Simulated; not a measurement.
Level of theory: DFT PBE, scalar-relativistic, plane waves, PAW. All cells share a 420 eV cutoff and Γ-centred k meshes spaced about 0.3 Å⁻¹ or finer (0.25 for metals, 2π included). No spin polarisation in the final relaxations.

These are static total energies at zero pressure. All come from trial cells, and lower structures may exist.

Question: Order these relaxed structures of Sn2GeTe4 by energy, lowest first, with the energy over the lowest of them.
A. Space group C2/m (No. 12), monoclinic, a = 16.051 Å, b = 4.216 Å, c = 7.459 Å, β = 116.9°. Around Sn lie 6 Te at 3.01–3.17 Å; Ge is surrounded by 6 Te at 2.98 Å; around Te on its first site lie 1 Ge at 2.98 Å and 3 Sn at 3.01–3.05 Å; Te on its second site has 2 Ge at 2.98 Å and 3 Sn at 3.17 Å.
B. Space group P-3m1 (No. 164), trigonal, a = 4.162 Å, c = 14.973 Å. Around Sn lie 3 Te at 2.96 Å and 3 Te at 3.45 Å; Ge has 6 Te at 2.92 Å; Te on its first site has 3 Ge at 2.92 Å and 3 Sn at 3.45 Å; around Te on its second site lie 3 Sn at 2.96 Å.
C. Space group R-3m (No. 166), trigonal, a = 4.265 Å, c = 41.876 Å. Sn has 3 Te at 2.98 Å and 3 Te at 3.22 Å; around Ge lie 6 Te at 2.98 Å; Te on its first site has 3 Sn at 2.98 Å; Te on its second site is surrounded by 3 Ge at 2.98 Å and 3 Sn at 3.22 Å.
D. Space group Fd-3m (No. 227), cubic, a = 12.555 Å. Sn is surrounded by 6 Te at 3.14 Å; Ge is surrounded by 4 Te at 2.72 Å; around Te lie 1 Ge at 2.72 Å and 3 Sn at 3.14 Å.

Answer: C (0 meV/atom), A (21 meV/atom), B (42 meV/atom), D (58 meV/atom). Forms: C R-3m; A C2/m; B P-3m1; D spinel type, Fd-3m. Counting Ge or Te atoms around Sn (for each partner element, those within 1.25 times its shortest distance or 1.15 times the sum of covalent radii, where it is the nearest in units of that sum or under 1.3; a plus sign parts groups by distance over the sum of covalent radii): C has Sn 6; A has Sn 6; B has Sn 3+3; D has Sn 6.

Weakly bound directions are ill-defined at this level, which has no dispersion term (R-3m, P-3m1), and this can change margins and order among such cells. These runs have no spin–orbit coupling, which can matter for Te. Cells relaxed within their symmetry can be saddle points. Some candidate types were left out of the draw beforehand, so a known form may be missing.

Run times: 8 of the runs behind this (PBE cell relaxation; inputs of 7 to 14 atoms) took 52 s to 20 min of wall time each (median 3.1 min), on one thread of Intel Xeon at 2.7 GHz. Launch command: `dft run input.yaml --threads 1 --pin off --max-ram 2560MiB --backend cpu --events-out ev --progress --plain --runs-dir out`. The hosts were shared, and the program was a development build.
